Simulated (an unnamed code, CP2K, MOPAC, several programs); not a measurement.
Energy against volume for In2BiSb, ordered on the zincblende lattice (R3m) with 4 atoms a cell, at fixed shape and fractional coordinates, computed by several methods (PBE and r2SCAN, where shown, with plane waves in the unnamed code); the cell shown is that of r2SCAN. With free coordinates or axes held, a curve is too stiff, and on another method's shape its minimum isn't the method's own volume. Space group R3m (No. 160), trigonal; a = 4.709 Å, c = 23.046 Å in the conventional setting, 36.88 Å³ an atom. Around Sb lie 4 In at 2.85–2.87 Å; around Bi lie 4 In at 2.90–2.92 Å; around In lie 3 Sb at 2.87 Å and 1 Bi at 2.92 Å; around In lie 1 Sb at 2.85 Å and 3 Bi at 2.90 Å. Simulation only: spin-unpolarised, and no claim that this is the phase found in nature. Energies count from each curve's lowest point; fits are third-order Birch-Murnaghan.

```
Sb Bi In
1.0
     2.35431    1.35926    7.68205
    -2.35431    1.35926    7.68205
     0.00000   -2.71853    7.68205
Sb Bi In
1 1 2
Direct
  0.99968 0.99968 0.99968
  0.50026 0.50026 0.50026
  0.62691 0.62691 0.62691
  0.12314 0.12314 0.12314
```

Task: r2SCAN, on the shape of its own relaxed cell, gives
```csv
V (Å³/atom),E (meV/atom)
34.663,18.40
35.769,4.31
36.875,0.00
37.982,3.90
39.088,14.70
```
What equilibrium volume and bulk modulus follow?

Result: V₀ = 36.87 Å³ an atom and B₀ = 40 GPa.

light PBE (260 eV, its own mesh), on the shape of the cell shown:
```
V (Å³/atom)  E (meV/atom)
     33.925        237.43
     35.400        154.08
     36.875         68.24
     38.350         36.73
     39.825         16.93
     41.300          0.00
```
The lowest point is an end point, so the minimum isn't bracketed.

PBE, on the shape of its own relaxed cell:
```csv
V (Å³/atom),E (meV/atom)
36.056,15.90
37.207,3.69
38.357,0.00
39.508,3.44
40.659,12.86
```
V₀ = 38.34 Å³ an atom and B₀ = 33 GPa.

Task: PM7 (MOPAC), on the shape of the cell shown, as a cluster of 48 atoms at the zone centre, gives

| V (Å³/atom) | E (meV/atom) |
| --- | --- |
| 32.450 | 74.57 |
| 34.663 | 0.00 |
| 36.875 | 8.14 |
| 39.088 | 74.05 |
| 41.300 | 182.70 |

What equilibrium volume and bulk modulus follow?

Result: V₀ = 35.50 Å³ an atom and B₀ = 83 GPa.

PBE/SZV (CP2K), on the shape of the cell shown:
```tsv
V (Å³/atom)	E (meV/atom)
32.450	179.13
34.663	70.23
36.875	15.64
39.088	0.00
41.300	12.49
```
V₀ = 39.09 Å³ an atom and B₀ = 36 GPa.

Wall-clock times, where recorded: PBE single point in the unnamed code (11 runs, 4 atoms), 0.57 to 3.6 s each on 2 threads; r2SCAN single point in the unnamed code (5 runs, 4 atoms), 6.7 to 7.4 s each on 2 threads. They ran on Intel Xeon 6975P-C (Granite Rapids). The hosts were shared with other jobs. The unnamed code was a development build.
